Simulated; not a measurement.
La3InN4 (ordering on wurtzite): the band gap by level of theory

All numbers come from a PAW code. (Calculated; non-magnetic; the phase may be known or hypothetical.)

Structure: an ordered 8-atom cell of La3InN4 on the wurtzite lattice (Pm), at its r2SCAN minimum. Space group Pm (No. 6), monoclinic; a = 5.817 Å, b = 3.961 Å, c = 7.008 Å, β = 90.1° in the conventional setting, 20.18 Å³ an atom. Around In lie 4 N at 2.17–2.31 Å; around La lie 4 N at 2.41–2.50 Å; around La lie 4 N at 2.36–2.51 Å; around La lie 4 N at 2.36–2.50 Å; around N lie 1 In at 2.17 Å and 3 La at 2.36 Å; around N lie 4 La at 2.39–2.43 Å; around N lie 2 In at 2.31 Å and 2 La at 2.50–2.51 Å; around N lie 1 In at 2.22 Å and 3 La at 2.41–2.50 Å.

```cif
data_structure
_symmetry_space_group_name_H-M 'Pm'
_symmetry_Int_Tables_number 6
_cell_length_a 5.8171
_cell_length_b 3.9609
_cell_length_c 7.0082
_cell_angle_alpha 90.000
_cell_angle_beta 90.075
_cell_angle_gamma 90.000
_cell_volume 161.48
loop_
_atom_site_label
_atom_site_type_symbol
_atom_site_symmetry_multiplicity
_atom_site_Wyckoff_symbol
_atom_site_fract_x
_atom_site_fract_y
_atom_site_fract_z
_atom_site_occupancy
In1 In 1 a 0.01296 0.00000 0.34022 1
La1 La 1 b 0.01593 0.50000 0.83602 1
La2 La 1 b 0.52736 0.50000 0.17317 1
La3 La 1 a 0.51945 0.00000 0.65156 1
N1 N 1 a 0.64020 0.00000 0.33049 1
N2 N 1 b 0.59793 0.50000 0.83202 1
N3 N 1 b 0.09645 0.50000 0.18612 1
N4 N 1 a 0.08972 0.00000 0.65041 1
```

Gaps on the r2SCAN cell, each the least over its mesh and the special points:
```json
{"level": "PBE", "k mesh": "4×6×4", "gap (eV)": "0.66", "kind": "indirect", "edges": "D → Γ", "least direct gap (eV)": "0.97", "rough cost": "80 core-seconds"}
{"level": "PBE+SOC", "k mesh": "4×6×4", "gap (eV)": "0.65", "kind": "indirect", "edges": "D → Γ", "least direct gap (eV)": "0.96", "rough cost": "6 core-minutes"}
{"level": "r2SCAN", "k mesh": "4×6×4", "gap (eV)": "0.92", "kind": "indirect", "edges": "D → Γ", "least direct gap (eV)": "1.22", "rough cost": "80 core-seconds"}
{"level": "HSE06", "k mesh": "4×4×2", "gap (eV)": "1.60", "kind": "indirect", "edges": "D → Γ", "least direct gap (eV)": "1.88", "rough cost": "10 core-minutes"}
{"level": "PBE0", "k mesh": "4×4×2", "gap (eV)": "2.28", "kind": "indirect", "edges": "D → Γ", "least direct gap (eV)": "2.56", "rough cost": "10 core-minutes"}
```
PBE, PBE+SOC: smearing of 0.02 eV; the others have fixed occupations.
Wave cutoffs: 420 eV, 500 eV (r2SCAN).
Costs come from shared machines and give only the order; PBE's includes the band path. The runs had 4 threads of Arm Neoverse V2, on a shared host.

HSE06 gives an indirect gap of 1.60 eV, from D to Γ; the least direct gap is 1.88 eV at Γ. Spin-orbit coupling changes the PBE gap by -0.01 eV, to 0.65 eV.

r2SCAN covers 28 % of the step from PBE to HSE06, while HSE06 needs about 8 times r2SCAN's cost (on a coarser mesh). For gaps to 0.1 eV, spin-orbit coupling (up to 0.01 eV here) can be left out. Among these functionals the gap stays indirect.

Only the levels marked +SOC include spin-orbit coupling.

The meshes of the hybrids are coarse, so their gaps aren't converged to the digits shown.
